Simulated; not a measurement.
**λ, α²F and ρ(T) of Cu-Os-Os-Cu stack of (100) layers**

The plan: relax Cu-Os-Os-Cu stack of (100) layers, check its phonons, and, if the lattice is stable, compute its Eliashberg function and ρ(T).

Main program and level: unnamed code; DFT PBE, scalar-relativistic, plane waves, PAW; PAW set soft_1.

## Step 1: Starting point

The cell holds 4 atoms: 2 Cu and 2 Os. Cell: a = 2.709 Å, b = 2.709 Å, c = 16.748 Å, α = 90.0°, β = 90.0°, γ = 90.0°. Vacuum lies along c.

## Step 2: Rough relaxation

The start is far from rest, so a relaxation with loose thresholds does the first part.

Input file input.yaml:

```yaml
crystal:
  lattice:
    - [2.70946, 0.0, 0.0]
    - [0.0, 2.70946, 0.0]
    - [0.0, 0.0, 16.74764]
  atoms:
    - { symbol: Cu, position: [0.0, 0.0, 0.32840452] }
    - { symbol: Os, position: [0.5, 0.5, 0.44280151] }
    - { symbol: Os, position: [0.0, 0.0, 0.55719849] }
    - { symbol: Cu, position: [0.5, 0.5, 0.67159548] }
  periodic: [true, true, false]
kpoints:
  mp_grid: { grid: [8, 8, 1] }
hamiltonian:
  xc: pbe
  pseudopotentials: { kind: paw, paw: { folder: soft_1 } }
scf:
  occupations: { method: gaussian, width: 0.1 }
output:
  forces: true
  stress: true
  eigenvalues: true
relax:
  adjacent_minimum: "off"
  f_tol: 0.05
  max_steps: 80
  cell: { stress_2d_tol: 0.02 }
```

The run is started by

```console
> dft run input.yaml --threads 4 --pin off --max-ram 12288MiB --backend cpu --events-out ev --progress --plain --runs-dir out
```

Numbers of over 12 decimals in the logs are rounded to 6 here.

What it wrote:

```text
Warning: crystal.periodic: the lattice vector that does not repeat stood 0.000° off the slab's normal, 16.748 Å along it as the deck builds it. The run solves the slab on a vector along the normal, 35.295 Å long, with every atom where it was (on the deck's vector they left 11.00 Å outside them, and the widest stretch free of ions among them is 1.92 Å). A fractional position that the run reports is one of the run's ce [...]
The last accepted step is kept in <dir> (removed where the run ends without a failure and the disk answers)
crystal.periodic: the lattice vector that does not repeat stood 0.000° off the slab's normal, 16.748 Å along it as the deck builds it. The run solves the slab on a vector along the normal, 35.295 Å long, with every atom where it was (on the deck's vector they left 11.00 Å outside them, and the widest stretch free of ions among them is 1.92 Å). A fractional position that the run reports is one of the run's cell, which [...]
Engine: dft, aarch64-unknown-linux-gnu
Pseudopotentials: kind: paw
Pseudopotential: Cu, paw, valence charge 19, recommended cutoff 420 eV (normal), soft_1/Cu.paw
Pseudopotential: Os, paw, valence charge 16, recommended cutoff 420 eV (normal), soft_1/Os.paw
Functional definition: PBE
  parameter kappa = 0.804
  parameter beta = 0.066725
  exchange = pbe_x(kappa = kappa, mu = beta*pi^2/3)
  correlation = pbe_c(beta = beta)
Crystal: 4 atoms, lattice volume = 259.109 Å³
Basis set: ecut = 420 eV, 5177 PW (Γ), exchange–correlation on 40×40×480 points (8 copies of the dense FFT grid, shifted against one another)
Bands: 42, of which v1, the nominal top of the filled ones, is band 35 counted from 1 (34 counted from 0)
Symmetry: 16 space group operations
Space group: P4/nmm (ITA 129), of the structure as read, at distance tolerance 6.4e-5 Å
k-points: 15 of 64
Non-local potential: Cu, projectors of the file, l = 0: 3, l = 1: 2, l = 2: 3, l = 3: 1
Non-local potential: Os, projectors of the file, l = 0: 3, l = 1: 2, l = 2: 2, l = 3: 1
PAW form: soft (Blöchl's): semilocal exchange-correlation on the pseudo side does not see the compensation charge
PAW one-centre angular grid: Cu, 590 points (default); XC on 64 Gauss nodes
PAW one-centre angular grid: Os, 590 points (default); XC on 64 Gauss nodes
Initial density: superposition of atomic densities (neutral atoms: chi_scale 0, normalization atom)
Initial wavefunctions: pseudopotential atomic-orbital guess
Functional: x = pbe(κ = 0.804, μ = 0.219515), c = pbe(β = 0.066725)
SCF iter   1: F=—  HF=-36025.654651 eV  |F-HF|=—  |Δ(HF+E_count)|=         —  Δρ=1.98e-1  dr2=1.53e2  ethr=3.10e-3  ⟨swp⟩=17.3  Hψ=4698  notcnv=0
preconditioner: auto → LDOS  [metal: Δε(μ)=0.039 eV  Ē_g=5.579 eV  σ=0.100 eV  W_gap=0.22  n_scr=24 (ndim 8)  ℏωp=14.2 eV  f_vac=0.737  D(μ)=7.32/eV (n_scr^D=24)  β→1.0]
SCF iter   2: F=—  HF=-36022.790442 eV  |F-HF|=—  |Δ(HF+E_count)|=    2.86e0  Δρ=7.33e-2  dr2=1.83e1  ethr=3.10e-3  ⟨swp⟩=4.3  Hψ=1845  notcnv=0  defer=14
SCF iter   3: F=—  HF=-36020.669374 eV  |F-HF|=—  |Δ(HF+E_count)|=    2.12e0  Δρ=8.61e-2  dr2=1.93e1  ethr=3.10e-3  ⟨swp⟩=4.0  Hψ=1813  notcnv=0  defer=35
SCF iter   4: F=—  HF=-36019.595187 eV  |F-HF|=—  |Δ(HF+E_count)|=    1.07e0  Δρ=1.86e-2  dr2=1.53e0  ethr=3.10e-3  ⟨swp⟩=3.3  Hψ=1369  notcnv=0  defer=27
SCF iter   5: F=—  HF=-36019.756294 eV  |F-HF|=—  |Δ(HF+E_count)|=   1.61e-1  Δρ=8.41e-3  dr2=1.92e-1  ethr=2.19e-3  ⟨swp⟩=2.7  Hψ=780  notcnv=0  defer=28
SCF iter   6: F=—  HF=-36019.822375 eV  |F-HF|=—  |Δ(HF+E_count)|=   6.61e-2  Δρ=3.32e-3  dr2=2.40e-2  ethr=2.74e-4  ⟨swp⟩=3.2  Hψ=1406  notcnv=0  defer=35
SCF iter   7: F=—  HF=-36019.829724 eV  |F-HF|=—  |Δ(HF+E_count)|=   7.35e-3  Δρ=3.22e-3  dr2=4.74e-2  ethr=3.43e-5  ⟨swp⟩=3.1  Hψ=1204  notcnv=0  defer=35
SCF iter   8: F=—  HF=-36019.826015 eV  |F-HF|=—  |Δ(HF+E_count)|=   3.71e-3  Δρ=1.40e-3  dr2=6.57e-3  ethr=3.43e-5  ⟨swp⟩=2.6  Hψ=878  notcnv=0  defer=35
SCF iter   9: F=—  HF=-36019.826237 eV  |F-HF|=—  |Δ(HF+E_count)|=   2.23e-4  Δρ=9.41e-4  dr2=4.32e-3  ethr=9.39e-6  ⟨swp⟩=3.3  Hψ=1232  notcnv=0  defer=35
SCF iter  10: F=—  HF=-36019.825894 eV  |F-HF|=—  |Δ(HF+E_count)|=   3.43e-4  Δρ=5.20e-4  dr2=1.13e-3  ethr=6.17e-6  ⟨swp⟩=1.4  Hψ=661  notcnv=0  defer=35
SCF iter  11: F=—  HF=-36019.825820 eV  |F-HF|=—  |Δ(HF+E_count)|=   7.41e-5  Δρ=6.79e-5  dr2=3.74e-5  ethr=1.62e-6  ⟨swp⟩=2.7  Hψ=975  notcnv=0  defer=35
SCF iter  12: F=—  HF=-36019.825814 eV  |F-HF|=—  |Δ(HF+E_count)|=   5.62e-6  Δρ=1.82e-5  dr2=1.53e-6  ethr=5.34e-8  ⟨swp⟩=2.7  Hψ=1164  notcnv=0  defer=35
SCF iter  13: F=—  HF=-36019.825815 eV  |F-HF|=—  |Δ(HF+E_count)|=   8.66e-8  Δρ=2.25e-5  dr2=8.86e-7  ethr=2.19e-9  ⟨swp⟩=3.9  Hψ=1518  notcnv=0  defer=35
SCF iter  14: F=-36019.825814 eV  HF=-36019.825814 eV  |F-HF|=7.16e-9  |Δ(HF+E_count)|=   1.61e-7  Δρ=2.74e-6  dr2=2.05e-8  ethr=1.43e-10  ⟨swp⟩=20.5  Hψ=4764  notcnv=0
SCF 1 converged in 14 iterations: F = -36019.825814 eV  dr2 = 2.05e-8
  greatest PAW one-centre occupation: 1.000 electrons in one spin orbital (limit 2), on the Os atom at site 2 (counted from 0), in its partial waves of l = 0
relax step   1: F+E_penalty+E_count = -36019.82581439 eV  Δ(F+E_penalty+E_count) = +0.000e0 eV  max|allowed force component| = 7.862e-1 eV/Å  Δτ_max = 0.0000 Å  P = -7.963 N/m  Ω = 259.109 Å³  fix = [c, alpha, beta]  reactions: c +0.000 N/m  (14 SCF iters, dr2 threshold 1.00e-7 eV, accepted)
Crystal: 4 atoms, lattice volume = 251.911 Å³
Basis set: ecut = 420 eV, 4913 PW (Γ), exchange–correlation on 40×40×480 points (8 copies of the dense FFT grid, shifted against one another)
Initial density: handed on by an earlier stage of this run
Initial wavefunctions: those handed on with the density
SCF iter   1: F=—  HF=-36020.056605 eV  |F-HF|=—  |Δ(HF+E_count)|=         —  Δρ=3.20e-2  dr2=2.91e0  ethr=3.10e-3  ⟨swp⟩=13.4  Hψ=3510  notcnv=0  defer=1
preconditioner: auto → LDOS  [metal: Δε(μ)=0.038 eV  Ē_g=6.199 eV  σ=0.100 eV  W_gap=0.21  n_scr=24 (ndim 8)  ℏωp=14.4 eV  f_vac=0.750  D(μ)=3.38/eV (n_scr^D=16)  β→1.0]
SCF iter   2: F=—  HF=-36019.868978 eV  |F-HF|=—  |Δ(HF+E_count)|=   1.88e-1  Δρ=1.57e-2  dr2=9.05e-1  ethr=3.10e-3  ⟨swp⟩=3.1  Hψ=1228  notcnv=0  defer=32
SCF iter   3: F=—  HF=-36019.838451 eV  |F-HF|=—  |Δ(HF+E_count)|=   3.05e-2  Δρ=1.45e-2  dr2=3.54e-1  ethr=1.29e-3  ⟨swp⟩=3.6  Hψ=1250  notcnv=0  defer=34
SCF iter   4: F=—  HF=-36019.785980 eV  |F-HF|=—  |Δ(HF+E_count)|=   5.25e-2  Δρ=3.65e-3  dr2=2.90e-2  ethr=5.06e-4  ⟨swp⟩=2.7  Hψ=1127  notcnv=0  defer=34
[...]
SCF iter  12: F=—  HF=-36019.963422 eV  |F-HF|=—  |Δ(HF+E_count)|=   1.30e-9  Δρ=3.23e-8  dr2=6.13e-12  ethr=1.00e-12  ⟨swp⟩=1.6  Hψ=711  notcnv=0  defer=35
SCF iter  13: F=-36019.963422 eV  HF=-36019.963422 eV  |F-HF|=2.98e-10  |Δ(HF+E_count)|=  1.46e-10  Δρ=1.61e-8  dr2=2.68e-13  ethr=1.00e-12  ⟨swp⟩=21.9  Hψ=5174  notcnv=0
SCF 3 converged in 13 iterations: F = -36019.963422 eV  dr2 = 2.68e-13
relax step   3: F+E_penalty+E_count = -36019.96342176 eV  Δ(F+E_penalty+E_count) = -1.376e-1 eV  max|allowed force component| = 2.066e-1 eV/Å  Δτ_max = 0.0953 Å  P = -1.860 N/m  Ω = 256.641 Å³  energy of the carried Pulay correction = +3.794e-4 eV  fix = [c, alpha, beta]  reactions: c +0.000 N/m  (13 SCF iters, accepted)
[...]
relax step   4: F+E_penalty+E_count = -36019.97107411 eV  Δ(F+E_penalty+E_count) = -7.652e-3 eV  max|allowed force component| = 1.137e-1 eV/Å  Δτ_max = 0.0292 Å  P = +0.144 N/m  Ω = 255.633 Å³  energy of the carried Pulay correction = +5.353e-4 eV  fix = [c, alpha, beta]  reactions: c +0.000 N/m  (9 SCF iters, dr2 threshold 4.00e-7 eV, accepted)
[...]
relax step   5: F+E_penalty+E_count = -36019.97155916 eV  Δ(F+E_penalty+E_count) = -4.850e-4 eV  max|allowed force component| = 3.547e-2 eV/Å  Δτ_max = 0.0032 Å  P = +0.031 N/m  Ω = 255.603 Å³  energy of the carried Pulay correction = +5.400e-4 eV  fix = [c, alpha, beta]  reactions: c +0.000 N/m  (6 SCF iters, dr2 threshold 4.00e-7 eV, accepted)
[...]
relax step   6: F+E_penalty+E_count = -36019.97161349 eV  Δ(F+E_penalty+E_count) = -5.433e-5 eV  max|allowed force component| = 3.022e-4 eV/Å  Δτ_max = 0.0014 Å  P = -0.008 N/m  Ω = 255.580 Å³  energy of the carried Pulay correction = +5.435e-4 eV  fix = [c, alpha, beta]  reactions: c +0.000 N/m  (8 SCF iters, dr2 threshold 9.91e-10 eV, accepted)
Basis set: ecut = 420 eV, 5057 PW (Γ), exchange–correlation on 36×36×480 points (8 copies of the dense FFT grid, shifted against one another)
Initial wavefunctions: pseudopotential atomic-orbital guess (no wavefunctions were taken with the density)
iter 1 solved again at ethr=6.77e-7 eV; its pass at ethr=3.10e-3 eV (dr2=4.74e-4 eV) is discarded
SCF iter   1: F=—  HF=-36019.970915 eV  |F-HF|=—  |Δ(HF+E_count)|=         —  Δρ=1.71e-5  dr2=1.85e-7  ethr=6.77e-7  ⟨swp⟩=6.0  Hψ=6964  notcnv=0
eigensolver tolerance schedule: the retry pair's looser diagonalisation over-reported the residual by 2558.72 of it (diagonalisation noise at 1.27 of the residual, at the tolerance the schedule requests for it); recorded, not acted on — ethr = c·dr2/N_el stays at c = 1.0e-1
preconditioner: auto → LDOS  [metal: Δε(μ)=0.055 eV  Ē_g=6.155 eV  σ=0.100 eV  W_gap=0.30  n_scr=24 (ndim 8)  ℏωp=14.3 eV  f_vac=0.747  D(μ)=4.99/eV (n_scr^D=20)  β→1.0]
SCF iter   2: F=—  HF=-36019.970978 eV  |F-HF|=—  |Δ(HF+E_count)|=   6.30e-5  Δρ=1.04e-4  dr2=2.19e-5  ethr=2.65e-10  ⟨swp⟩=6.4  Hψ=2619  notcnv=0
SCF iter   3: F=—  HF=-36019.970972 eV  |F-HF|=—  |Δ(HF+E_count)|=   5.79e-6  Δρ=2.00e-5  dr2=6.64e-6  ethr=2.65e-10  ⟨swp⟩=4.1  Hψ=1699  notcnv=0
SCF iter   4: F=—  HF=-36019.970974 eV  |F-HF|=—  |Δ(HF+E_count)|=   2.09e-6  Δρ=5.20e-5  dr2=5.30e-6  ethr=2.65e-10  ⟨swp⟩=4.1  Hψ=1639  notcnv=0
SCF iter   5: F=—  HF=-36019.970975 eV  |F-HF|=—  |Δ(HF+E_count)|=   8.89e-7  Δρ=2.53e-5  dr2=1.49e-6  ethr=2.65e-10  ⟨swp⟩=3.1  Hψ=1412  notcnv=0
SCF iter   6: F=—  HF=-36019.970975 eV  |F-HF|=—  |Δ(HF+E_count)|=   2.17e-7  Δρ=5.68e-6  dr2=8.06e-8  ethr=2.65e-10  ⟨swp⟩=2.9  Hψ=1279  notcnv=0
SCF iter   7: F=—  HF=-36019.970975 eV  |F-HF|=—  |Δ(HF+E_count)|=   2.36e-7  Δρ=1.69e-6  dr2=5.16e-9  ethr=1.15e-10  ⟨swp⟩=2.5  Hψ=950  notcnv=0
SCF iter   8: F=—  HF=-36019.970975 eV  |F-HF|=—  |Δ(HF+E_count)|=   3.35e-8  Δρ=1.11e-6  dr2=1.91e-9  ethr=7.37e-12  ⟨swp⟩=3.2  Hψ=1445  notcnv=0
SCF iter   9: F=—  HF=-36019.970975 eV  |F-HF|=—  |Δ(HF+E_count)|=  3.71e-10  Δρ=5.34e-7  dr2=4.33e-10  ethr=2.72e-12  ⟨swp⟩=3.3  Hψ=1045  notcnv=0
SCF iter  10: F=—  HF=-36019.970975 eV  |F-HF|=—  |Δ(HF+E_count)|=  1.96e-10  Δρ=1.21e-7  dr2=2.44e-11  ethr=1.00e-12  ⟨swp⟩=3.5  Hψ=1393  notcnv=0
SCF iter  11: F=-36019.970975 eV  HF=-36019.970975 eV  |F-HF|=1.75e-10  |Δ(HF+E_count)|=  3.64e-11  Δρ=1.12e-8  dr2=2.65e-13  ethr=1.00e-12  ⟨swp⟩=15.4  Hψ=4822  notcnv=0
SCF 7 converged in 11 iterations: F = -36019.970975 eV  dr2 = 2.65e-13
relax step   7: F+E_penalty+E_count = -36019.97097504 eV  Δ(F+E_penalty+E_count) = +6.385e-4 eV  max|allowed force component| = 5.790e-4 eV/Å  Δτ_max = 0.0000 Å  P = +0.002 N/m  Ω = 255.580 Å³  fix = [c, alpha, beta]  reactions: c +0.000 N/m  stress off target by 1.74e-3 N/m on what of the cell is left free  SCF on the basis re-selected at this cell (its energy is not comparable with the rows above)  (11 SCF iters)
basis re-selected at this cell: Δ(F+E_penalty+E_count) = +6.385e-4 eV, ΔP = +0.010 N/m vs the last step (what re-selecting the basis moved, of the pressure what is left beyond the Pulay correction that the steps carried, after the strain that the cell walked since its last selection, with what the two solves' SCF thresholds leave and, on support functions, any second-order correction that the steps lacked; it is no measure of the basis error at this ecutwfc). The dense FFT grid was sized anew with the basis: this SCF ran on 18×18×240 points, the steps before it on 20×20×240, so part of this shift can come from that change (see relax.cell in the input reference). [rest of the remark cut]
SCF converged after 11 iterations
Free energy (F): -36019.970975 eV
Harris-Foulkes:  -36019.970975 eV  (|F-HF|=1.75e-10)
Internal energy: -36019.946047 eV  (E = F + TS)
E sigma→0 (E₀):  -36019.958511 eV
Entropy (-TS):   -0.024928 eV (-6.232 meV/atom)
Fermi energy:    -4.246429 eV
--- Per-component energies (eV) ---
  E_band       = -2590.641499
  E_kinetic    = 1504.371607
  E_local      = -400301.352438  (includes V_loc(G=0)·N_el)
  E_nonlocal   = 2179.561723
  E_hartree    = 198341.826373
  E_xc         = -602.317252
  E_vxc        = -665.954679  (∫ρ·V_xc dr)
  E_paw        = -21729.125642  (= ΣΔE_a)
  E_vpaw       = -1990.923236  (= ΣTr[D̂ρ^β])
  E_aug_tail   = 0.002862  (compensation charges beyond the density's cutoff)
  E_ewald      = 184587.086721
  E_smearing   = -0.024928  (= −TS)
  E_closure    = 0.000000  (closes the sum)
  Σ components = -36019.970975   (vs F -36019.970975, Δ=0.00e0)
--- Forces (eV/Å), atoms counted from 1 ---
  atom   1  Cu     0.00000000     0.00000000     0.00003851
  atom   2  Os     0.00000000     0.00000000    -0.00057900
  atom   3  Os    -0.00000000     0.00000000     0.00057900
  atom   4  Cu    -0.00000000     0.00000000    -0.00003851
  max |Σ_I F_I| component: 0.00e0 eV/Å
--- 2D stress c σ (N/m, compression-positive) ---
        0.001736       0.000000       0.000000
        0.000000       0.001736       0.000000
        0.000000       0.000000       0.000000
  P = ½ c Tr σ = 0.0017 N/m
--- Band table (eV; the first three rows and the last of 15) ---
  k-point 0: bands = [... 31 lower, -6.0292, -5.5195, -5.5195, -4.5606, -3.9774, -3.5382, -2.5910, -2.5910, ... 3 higher]
  k-point 1: bands = [... 31 lower, -6.1202, -5.7886, -5.5099, -4.8628, -4.1201, -3.6721, -3.2880, -2.4447, ... 3 higher]
  k-point 2: bands = [... 31 lower, -6.3074, -5.6697, -5.6168, -5.2026, -4.9356, -3.2013, -2.9964, -2.1518, ... 3 higher]
  k-point 14: bands = [... 31 lower, -4.6562, -3.3318, -3.3318, -1.3850, -1.3850, -0.8003, -0.8003, 2.3641, ... 3 higher]
--- Relaxed structure (6 steps of the walk, 5 accepted, 1 SCFs on fresh bases) ---
  F+E_penalty+E_count = -36019.97097504 eV   max|allowed force component| = 5.790e-4 eV/Å   (the final SCF, on the basis selected at the relaxed cell)
  cell:  # Å, volume = 255.5804 Å³
    - [2.690949, 0, 0.0]
    - [0, 2.690949, 0.0]
    - [0.0, 0.0, 35.295277]
  atoms:
    - { symbol: Cu, position: [0, 0, 0.159371] }
    - { symbol: Os, position: [0.5, 0.5, 0.211276] }
    - { symbol: Os, position: [0, 0, 0.263225] }
    - { symbol: Cu, position: [0.5, 0.5, 0.315130] }
```

Run time: 30 s. Hardware: 4 threads of Arm Neoverse V1, shared host; peak memory 0.68 GiB.

Relaxation path:

```csv
step,energy less that of the first step (eV),largest force component (eV/Å),volume (Å³)
1,0.0000,0.7862,259.11
2,0.0405,1.9506,251.91
3,-0.1376,0.2066,256.64
4,-0.1453,0.1137,255.63
5,-0.1457,0.0355,255.60
6,-0.1458,0.0003,255.58
7*,-0.1452,0.0006,255.58
```

Relaxation steps marked * repeat the geometry before them on a plane-wave basis chosen anew for their cell, so energy and pressure can jump there. Relaxation step 2 was tried and not accepted.

The run keeps the 16 symmetry operations that it works with, so distortions that break them were not tested.

```
cell as run  before  after  change
      a (Å)   2.709  2.691  -0.7 %
      b (Å)   2.709  2.691  -0.7 %
```

The atoms that moved most (Å, along periodic axes as changes of fractional coordinates times the final cell, across vacuum about the mean position):

| atom | dx | dy | dz | length |
| --- | --- | --- | --- | --- |
| Cu1 | 0.000 | 0.000 | 0.125 | 0.125 |
| Cu4 | 0.000 | 0.000 | -0.125 | 0.125 |
| Os3 | 0.000 | 0.000 | -0.041 | 0.041 |
| Os2 | 0.000 | 0.000 | 0.041 | 0.041 |

Final coordinates:

```xyz
4
Lattice="2.6909 0.0000 0.0000 0.0000 2.6909 0.0000 0.0000 0.0000 35.2953" Properties=species:S:1:pos:R:3
Cu    0.0000    0.0000    5.6250
Os    1.3455    1.3455    7.4570
Os    0.0000    0.0000    9.2906
Cu    1.3455    1.3455   11.1226
```

Numbers from this step:

* metallic on mesh: yes
* gap on the k-mesh: 0 eV

The relaxation ends with a largest force component of 5.8e-4 eV/Å.

## Step 3: Relaxing cell and atoms

The structure is brought to rest under this functional.

input.yaml, the sections that differ from step 2:

```yaml
crystal:
  lattice:
    - [2.6909492248, 0.0, 0.0]
    - [0.0, 2.6909492248, 0.0]
    - [0.0, 0.0, 35.2952772987]
  atoms:
    - { symbol: Cu, position: [0.0, 0.0, 0.1593710183] }
    - { symbol: Os, position: [0.5, 0.5, 0.2112758252] }
    - { symbol: Os, position: [0.0, 0.0, 0.2632250509] }
    - { symbol: Cu, position: [0.5, 0.5, 0.3151298578] }
  periodic: [true, true, false]
kpoints:
  mp_grid: { grid: [12, 12, 1] }
relax:
  adjacent_minimum: "off"
  f_tol: 0.005
  max_steps: 80
  cell: { stress_2d_tol: 0.02 }
# hamiltonian, scf, output: as in step 2
```

What it wrote:

```text
[the first part of the log is left out]
  E_vpaw       = -1992.751835  (= ΣTr[D̂ρ^β])
  E_aug_tail   = 0.002929  (compensation charges beyond the density's cutoff)
  E_ewald      = 181962.179663
  E_smearing   = -0.015568  (= −TS)
  E_closure    = 0.000000  (closes the sum)
  Σ components = -36019.963739   (vs F -36019.963739, Δ=0.00e0)
--- Forces (eV/Å), atoms counted from 1 ---
  atom   1  Cu    -0.00000000    -0.00000000     0.00228779
  atom   2  Os     0.00000000     0.00000000    -0.00142325
[...]
0.000000       0.011720       0.000000
        0.000000       0.000000       0.000000
  P = ½ c Tr σ = 0.0117 N/m
--- Band table (eV; the first three rows and the last of 28) ---
[...]
--- Relaxed structure (5 steps of the walk, 5 accepted, 1 SCFs on fresh bases) ---
[...]
cell:  # Å, volume = 260.6884 Å³
    - [2.717707, 0, 0]
    - [0, 2.717707, 0]
    - [0, 0, 35.2952772987]
  atoms:
    - { symbol: Cu, position: [0, 0, 0.160465] }
    - { symbol: Os, position: [0.5, 0.5, 0.212288] }
    - { symbol: Os, position: [0, 0, 0.262213] }
    - { symbol: Cu, position: [0.5, 0.5, 0.314036] }
```

Run time: 45 s. Hardware: 4 threads; peak memory 0.76 GiB; 2.9 min of CPU time.

The steps of the relaxation:

| step | energy less that of the first step (eV) | largest force component (eV/Å) | volume (Å³) |
| --- | --- | --- | --- |
| 1 | 0.0000 | 0.3487 | 255.58 |
| 2 | -0.0089 | 0.0586 | 257.95 |
| 3 | -0.0098 | 0.0840 | 261.09 |
| 4 | -0.0112 | 0.0123 | 260.43 |
| 5 | -0.0113 | 0.0021 | 260.69 |
| 6 | -0.0121 | 0.0023 | 260.69 |

The log counts 1 steps on a newly chosen plane-wave basis, not all of them marked here; energy and pressure can jump at such steps.

| cell as run | before | after | change |
| --- | --- | --- | --- |
| a (Å) | 2.691 | 2.718 | +1.0 % |
| b (Å) | 2.691 | 2.718 | +1.0 % |

The atoms that moved most (Å, along periodic axes as changes of fractional coordinates times the final cell, across vacuum about the mean position):

```
atom     dx     dy      dz  length
 Cu1  0.000  0.000   0.039   0.039
 Cu4  0.000  0.000  -0.039   0.039
 Os3  0.000  0.000  -0.036   0.036
 Os2  0.000  0.000   0.036   0.036
```

Final coordinates:

```cif
data_structure
_symmetry_space_group_name_H-M 'P 1'
_symmetry_Int_Tables_number 1
_cell_length_a 2.7177
_cell_length_b 2.7177
_cell_length_c 35.2953
_cell_angle_alpha 90.000
_cell_angle_beta 90.000
_cell_angle_gamma 90.000
_cell_volume 260.69
loop_
_atom_site_label
_atom_site_type_symbol
_atom_site_fract_x
_atom_site_fract_y
_atom_site_fract_z
_atom_site_occupancy
Cu1 Cu 0.00000 0.00000 0.16046 1
Os2 Os 0.50000 0.50000 0.21229 1
Os3 Os 0.00000 0.00000 0.26221 1
Cu4 Cu 0.50000 0.50000 0.31404 1
```

The relaxation ends with a largest force component of 0.0023 eV/Å.

(Part 1 of 4 ends here.)

[Logs are printed without paths, hosts, clocks, repeated set-up lines and the standing remarks that a program may print on its own settings, such as how far it seeks lower states.]

[Hosts, paths, dates, database ids (printed as entryN), source tags and the programs' standing remarks are cut or masked in the printed files.]
